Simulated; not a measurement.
The calculation used DFT PBE, scalar-relativistic, plane waves, PAW. Settings: cutoff 420 eV, Γ-centred meshes spaced at most about 0.3 Å⁻¹, and about 0.25 Å⁻¹ or finer for metals (2π included), Gaussian smearing. No spin polarisation in the final relaxations.

Temperature and zero-point effects are left out.

Two forms of CdHg3S4 were relaxed alike.

A.

Space group P-4m2 (No. 115). a = 4.229 Å, b = 4.229 Å, c = 11.929 Å, α = 90.00°, β = 90.00°, γ = 90.00°
| atom | site | symmetry | x | y | z |
| --- | --- | --- | --- | --- | --- |
| Cd | 1c | -4m2 | 0.5000 | 0.5000 | 0.5000 |
| Hg | 2e | 2mm. | 0.0000 | 0.0000 | 0.7483 |
| Hg | 1b | -4m2 | 0.5000 | 0.5000 | 0.0000 |
| S | 2g | 2mm. | 0.5000 | 0.0000 | 0.8742 |
| S | 2g | 2mm. | 0.5000 | 0.0000 | 0.3777 |

B.

Space group P-43m (No. 215). a = 5.973 Å, b = 5.973 Å, c = 5.973 Å, α = 90.00°, β = 90.00°, γ = 90.00°
```tsv
atom	site	symmetry	x	y	z
Cd	1a	-43m	0.0000	0.0000	0.0000
Hg	3c	-42.m	0.0000	0.5000	0.5000
S	4e	.3m	0.7516	0.7516	0.2484
```

**Question.** Which placement of the atoms is lower in energy, and by how much?

**Answer.** They are level within the accuracy (under 1 meV/atom apart). The two share one framework of sites and differ in which element sits where. A has Cd and Hg ordered on zinc blende sites, space group P-4m2 (No. 115), 26.7 Å³/atom and no gap on its mesh; B has Cd and Hg ordered on zinc blende sites, space group P-43m (No. 215), 26.6 Å³/atom and no gap. Counting S atoms around Cd and Hg (those within 1.25 times the shortest such distance or 1.15 times the sum of covalent radii), A and B both have Cd 4, Hg 4. In A, Cd is surrounded by 4 S at 2.57 Å; Hg on a site of symmetry 2mm is surrounded by 4 S at 2.59 Å; around S on its first site lie 4 Hg at 2.59 Å; 2 more sites not described. In B, Cd has 4 S at 2.57 Å; Hg is surrounded by 4 S at 2.59 Å; around S lie 1 Cd at 2.57 Å and 3 Hg at 2.59 Å. Both come from invented guesses.

These runs have no spin–orbit coupling, which can matter for Hg. Cells relaxed within their symmetry can be saddle points.

Of two of the runs behind this (PBE cell relaxation; inputs of 8 atoms), the shorter needed 35 s of wall time and the longer 2.2 min, on one thread of Intel Xeon 6975P-C (Granite Rapids). Launch command: `dft run input.yaml --threads 1 --pin off --max-ram 2560MiB --backend cpu --events-out ev --progress --plain --runs-dir out`. The hosts were shared, and the program was a development build.
